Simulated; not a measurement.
Computed with an electronic-structure code, DFT PBE, scalar-relativistic, plane waves, PAW. Settings: cutoff 420 eV, Γ-centred meshes spaced at most about 0.3 Å⁻¹ (2π included), Gaussian smearing. No spin polarisation.

These are static total energies at zero pressure.

Two relaxed structures of Zr2TiO6:

A.

```xyz
9
Lattice="7.4614 -1.6200 0.0000 7.4614 1.6200 0.0000 -0.2321 0.0000 4.9080" Properties=species:S:1:pos:R:3 pbc="T T T"
Zr    5.0495    0.0228    2.4205
Zr    9.6411    0.0228    2.4875
Ti    7.4614    1.3356    0.0000
O     6.5195    0.0579    0.9175
O    11.5422    0.0308    1.5228
O     1.3245    0.0308    1.4011
O    13.3662    0.0308    3.5069
O     3.1485    0.0308    3.3853
O     8.1712    0.0579    3.9906
```

B.

```xyz
9
Lattice="7.4701 -1.5954 0.0000 7.4701 1.5954 0.0000 -0.1817 0.0000 4.8936" Properties=species:S:1:pos:R:3 pbc="T T T"
Zr    4.9981    0.0000    4.8142
Zr    9.7605    0.0000    0.0794
Ti   -0.0908    0.0000    2.4468
O     6.4694    0.0000    3.3240
O    11.4742    0.0000    3.9402
O     1.2431    0.0000    3.8672
O    13.5155    0.0000    1.0264
O     3.2844    0.0000    0.9534
O     8.2892    0.0000    1.5696
```

Question: Which would you expect to be lower, and how large is the difference?

Answer: A is lower, by 14 meV/atom. The two are nearly one structure: a small distortion parts them. A has space group C2 (No. 5), 13.2 Å³/atom and a gap of 3.24 eV on its mesh; B has space group C2/m (No. 12), 13.0 Å³/atom and a gap of 2.38 eV. Counting O atoms around Ti and Zr (those within 1.25 times the shortest such distance or 1.15 times the sum of covalent radii, 1.27 where that leaves under three; a plus sign parts nearer from farther groups), A has Zr 6, Ti 4+2 and B has Zr 6, Ti 6. In A, Zr has 6 O at 2.08–2.14 Å, 4 Zr at 3.24–3.30 Å, 1 O at 3.49 Å, 3 Ti at 3.56–3.83 Å, 1 O at 3.62 Å and 1 O at 3.83 Å; Ti is surrounded by 2 O at 1.83 Å, 2 O at 1.95 Å, 2 O at 2.36 Å, 2 Ti at 3.24 Å, 2 O at 3.50 Å, 6 Zr at 3.56–3.83 Å and 2 O at 3.72 Å; O on its first site has 1 Ti at 1.83 Å, 1 Zr at 2.10 Å and 1 Ti at 2.36 Å; 2 more sites not described. In B, Zr has 6 O at 2.07–2.16 Å and 4 Zr at 3.19–3.30 Å; Ti is surrounded by 6 O at 1.95–2.04 Å; O on its first site has 2 Ti at 2.04 Å and 1 Zr at 2.09 Å; 2 more sites not described. Origin: A, invented, then shaken at random and relaxed again; B, invented. Shaken at random and relaxed again, B falls into A, 14 meV/atom lower, so it is a saddle point or a shallow minimum.

Kohn–Sham gaps at this level usually fall short of measured ones. Cells without such a test can be saddle points.
